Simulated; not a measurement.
Method: DFT PBE, scalar-relativistic, plane waves, PAW. All cells share a 420 eV cutoff and Γ-centred k meshes spaced at most about 0.3 Å⁻¹ (about 0.25 or finer for metals, 2π included). Spin is collinear in cells that carry moments; the others ran without spin or lost their moments.

These are static total energies at zero pressure.

Question: Which of these relaxed structures of VPdCl₄ is the lowest in energy?
A.
(parallel moments up to 1.5 μB)
```xyz
6
Lattice="5.0165 0.0000 0.0000 0.0000 5.0165 0.0000 0.0000 0.0000 8.3554" Properties=species:S:1:pos:R:3 pbc="T T T"
V     2.5082    2.5082    0.0000
Pd    0.0000    0.0000    0.0000
Cl    2.5082    2.5082    6.1410
Cl    2.5082    2.5082    2.2144
Cl    0.0000    2.5082    0.0000
Cl    2.5082    0.0000    0.0000
```

B.
(parallel moments up to 2.2 μB)
```xyz
6
Lattice="5.1397 0.0000 0.0000 0.0000 5.1397 0.0000 0.0000 0.0000 4.7784" Properties=species:S:1:pos:R:3 pbc="T T T"
V     0.0000    0.0000    0.0000
Pd    2.5698    2.5698    0.0000
Cl    2.5698    2.5698    2.3892
Cl    0.0000    2.5698    0.0000
Cl    2.5698    0.0000    0.0000
Cl    0.0000    0.0000    2.3892
```

C.
(no moments)
```xyz
6
Lattice="-2.7939 2.7939 5.8031 2.7939 -2.7939 5.8031 2.7939 2.7939 -5.8031" Properties=species:S:1:pos:R:3 pbc="T T T"
V     0.0000    0.0000    0.0000
Pd    0.0000    0.0000    5.8031
Cl    1.5198    1.5198    4.5807
Cl   -1.5198    1.5198    7.0256
Cl    1.2741    1.2741   -1.2224
Cl    1.5198   -1.5198    7.0256
```

D.
(opposed, unequal moments (V +1.2, Pd -0.4 μB))
```xyz
6
Lattice="-2.7835 2.7835 5.7964 2.7835 -2.7835 5.7964 2.7835 2.7835 -5.7964" Properties=species:S:1:pos:R:3 pbc="T T T"
V     0.0000    0.0000    0.0000
Pd    0.0000    0.0000    5.7964
Cl    1.5106    1.5106    4.5310
Cl   -1.5106    1.5106    7.0618
Cl    1.2729    1.2729   -1.2654
Cl    1.5106   -1.5106    7.0618
```

Answer: D. The next of these, C, lies 53 meV/atom higher. Forms: D I-42m; C I-42m; B P4/mmm; A P4/mmm. Counting Cl atoms around Pd and V (those within 1.25 times the shortest such distance or 1.15 times the sum of covalent radii; a plus sign parts nearer from farther groups): D has V 4, Pd 4; C has V 4, Pd 4; B has V 6, Pd 6; A has V 2+4, Pd 4. All come from invented guesses.

The k mesh leaves some 4 meV/atom of noise in the energy of each metallic cell. Weakly bound directions are ill-defined at this level, which has no dispersion term (I-42m at 29.9 Å³/atom, I-42m at 30.2 Å³/atom, P4/mmm at 35.0 Å³/atom), and this can change margins and order among such cells. In I-42m at 30.2 Å³/atom an odd number of electrons in the primitive cell allows no gap without spin; a larger cell or a magnetic state could open one. No Hubbard U is applied to the 3d shell of V. The magnetic state reached may not be the lowest. Cells relaxed within their symmetry can be saddle points. Some structure types and database cells were kept out of the candidates from the start, so a known form may be missing.
